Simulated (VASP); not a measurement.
Write the native input for VASP 6.6.1 that does the following.

```yaml
Task: electrostatic potential
Functional: LDA
Potentials_or_basis: VASP PAW LDA potentials, release 64 (Zn, Se)
Cutoff: 520 eV
k_mesh: 6 × 4 × 6
Occupations: gaussian, width 0.02 eV
Spin: no spin polarisation
Further_INCAR_settings: ALGO = Normal; EDIFF = 1e-06
```

The structure of ZnSe lies in POSCAR:

```
ZnSe                                    
1.0
    4.0061577266      0.0000000000      0.0000000000
    0.0000000000      5.6655625900      0.0000000000
    0.0000000000      0.0000000000      3.8964628826
  Zn              Se            
     2     2
Direct
     1.0000000000000000    0.9976891586210094    1.0000000000000000
     0.5000000000000000    0.4976891586210094    0.5000000000000000
     0.0000000000000000    0.2523108413789906    0.5000000000000000
     0.5000000000000000    0.7523108413789906    0.0000000000000000
```

The cell was built by a generator and isn't the measured one.

These files were run (other wordings do the same):

INCAR

```
SYSTEM = ZnSe
ALGO = Normal
EDIFF = 1E-6
ENCUT = 520
ISIF = 2
ISMEAR = 0
LASPH = .TRUE.
LCHARG = .TRUE.
LREAL = .FALSE.
LVHAR = .TRUE.
LWAVE = .FALSE.
NELM = 80
PREC = Accurate
SIGMA = 0.02
```

KPOINTS

```
k-points
0
G
  6 4 6
  0 0 0
```

Potentials or basis: VASP PAW LDA potentials, release 64 (Zn, Se).

Command:

```sh
$ cat potpaw_LDA.64/Zn/POTCAR potpaw_LDA.64/Se/POTCAR > POTCAR
$ mpirun -np 1 vasp_std > vasp.out
```

It gave:

```
Pressure               : -1.3 GPa
Band gap on the k mesh : 1.07 eV
```

Run time: 32 s on 1 thread of Intel(R) Xeon(R) 6975P-C (Granite Rapids), on a shared host, peak memory 0.21 GiB.
